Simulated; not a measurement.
Structure: YIn3N4, ordered on the wurtzite lattice (P3m1) with 8 atoms a cell, at its r2SCAN minimum. Space group P3m1 (No. 156), trigonal; conventional cell a = 3.617 Å, c = 11.460 Å, 16.23 Å³ an atom. In is surrounded by 4 N at 2.18–2.19 Å; In is surrounded by 4 N at 2.16–2.18 Å; In is surrounded by 4 N at 2.18 Å; Y is surrounded by 4 N at 2.21–2.30 Å; N is surrounded by 4 In at 2.18 Å; N is surrounded by 1 In at 2.16 Å and 3 Y at 2.21 Å; N is surrounded by 3 In at 2.19 Å and 1 Y at 2.30 Å.

```xyz
8
Lattice="3.6171 0.0000 0.0000 -1.8086 3.1325 0.0000 0.0000 0.0000 11.4600" Properties=species:S:1:pos:R:3 pbc="T T T"
In    0.0000    2.0884    0.0416
In    0.0000    2.0884    5.6582
In    1.8086    1.0442    2.8483
Y     1.8086    1.0442    8.5317
N     0.0000    2.0884    2.2171
N     0.0000    2.0884    7.8215
N     1.8086    1.0442    5.0268
N     1.8086    1.0442   10.8298
```

3 runs of a PAW code on this cell differ in the functional (and in the settings that go with it). Levels are in eV from each run's valence top; v1 is the last filled band, c1 the first empty one.

Run A, mean stress 0.0 GPa (compression positive):
```
point     v4     v3     v2     v1    c1    c2
    Γ  -0.30  -0.22  -0.01  -0.01  0.68  2.64
    M  -1.06  -0.98  -0.55  -0.43  3.64  3.95
    K  -1.27  -0.98  -0.96  -0.55  3.34  4.90
```

Run B, mean stress -1.2 GPa (compression positive):
```
point     v4     v3     v2     v1    c1    c2
    Γ  -0.31  -0.25  -0.01  -0.01  1.26  3.33
    M  -1.20  -1.05  -0.65  -0.55  4.32  4.61
    K  -1.48  -1.16  -1.02  -0.68  4.00  5.60
```

Run C, mean stress -1.3 GPa (compression positive):
```
point     v4     v3     v2     v1    c1    c2
    Γ  -0.32  -0.25  -0.01  -0.01  1.88  4.02
    M  -1.23  -1.07  -0.67  -0.58  5.02  5.31
    K  -1.51  -1.20  -1.04  -0.71  4.70  6.32
```

**Question.** Match the runs to r2SCAN, HSE06, PBE0.

**Answer.** A is r2SCAN, B is HSE06, C is PBE0. In order of the gap: r2SCAN 0.68, HSE06 1.26, PBE0 1.88 eV. The stress vanishes for r2SCAN, which relaxed the cell.

All values are calculated for a non-magnetic cell, which may be hypothetical.

Spin-orbit coupling is left out, which matters wherever the heavy atoms make up the band edges.

The program warns that its thresholds are loose for a hybrid's stress.

The meshes of the hybrids are coarse, so their gaps aren't converged to the digits shown.

Wall times with 8 atoms in the input: PBE band structure, 4 s; r2SCAN single point, 5 s; r2SCAN relaxation, 17 s; PBE relaxation, 19 s; HSE06 single point, 63 s; PBE0 single point, 73 s. They ran on 4 threads of AMD EPYC 9R45 (Zen 5). Launch command: `dft run input.yaml --threads 4 --pin off --max-ram 6451MiB --backend cpu --events-out ev --progress --plain --runs-dir out`. This isn't a like-for-like benchmark. The hosts were shared, so the times are rough. The program was a development build.
